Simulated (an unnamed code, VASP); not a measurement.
**One calculation of MgI2, two programs**

```
Mg I
1.0
     4.03902    0.00000    0.00000
    -2.01951    3.49790    0.00000
     0.00000    0.00000   32.00000
Mg I
1 2
Direct
  0.00000 0.00000 0.50000
  0.33333 0.66667 0.55762
  0.33333 0.66667 0.44238
```

The cell was built by a generator and needn't be a form met in nature.

Alike in both runs: functional PBE; dispersion D3(BJ); k mesh 6 × 6 × 1; occupations gaussian, width 0.1 eV; no spin polarisation.

The unnamed code relaxed the structure, and its values are those at the end. VASP's run is a single point on that final structure, the one shown.

```csv
,VASP,unnamed code
version,VASP 6.6.1,unnamed code
potentials or method,"VASP PAW PBE potentials, release 64 (Mg, I)","scalar-relativistic, plane waves, PAW"
plane-wave cutoff (eV),520,420
valence electrons in the cell,16,44
```

The unnamed code gave:

- gap on the k mesh at the Fermi level (eV): 2.92
- least direct gap on the mesh (eV): 3.12
- rms of the force components (eV/Å): 0.001

Q: What did VASP give for the same quantities?

A: gap on the k mesh at the Fermi level (eV): 2.90; least direct gap on the mesh (eV): 3.10; rms of the force components (eV/Å): 0.003.

With one functional, cell and mesh, what is left measures potentials, basis and numerics. The two sets of potentials don't hold the same shells in valence.

Caveats: spin-orbit coupling is left out, which moves the levels of the heavy elements. PBE gaps usually lie below the measured ones, often by a third to a half.
